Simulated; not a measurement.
**Equation of state of chromium, diamond**

The calculation used DFT, PBE, plane waves (420 eV) with PAW, scalar-relativistic.

The cell is scaled uniformly from the relaxed one, with fractional coordinates and shape fixed. Energies are extrapolated to zero smearing, pressures are those at the given smearing. Magnetic state: spin not included. It is not the lowest magnetic state of this structure.

| V (Å³/atom) | E − E₀ (meV/atom) | P (GPa) |
| --- | --- | --- |
| 14.590 | 88.1 | 16.63 |
| 15.253 | 35.4 | 9.97 |
| 15.916 | 7.5 | 4.53 |
| 16.580 | 0.1 | 0.04 |
| 17.243 | 9.4 | -3.66 |
| 17.906 | 32.6 | -6.72 |
| 18.569 | 67.3 | -9.25 |

(1) Fit a third-order Birch-Murnaghan equation.

## Answers

(1) V₀ = 16.52 Å³/atom, B₀ = 103 GPa, B₀′ = 3.8.

Run times: 7 timed runs behind this (PBE equation of state; inputs of 2 atoms) took 3 to 5.2 s of wall time each (median 3.3 s), on one thread of Intel Xeon Platinum 8259CL (Skylake/Cascade Lake). The hosts were shared, and the program was a development build.
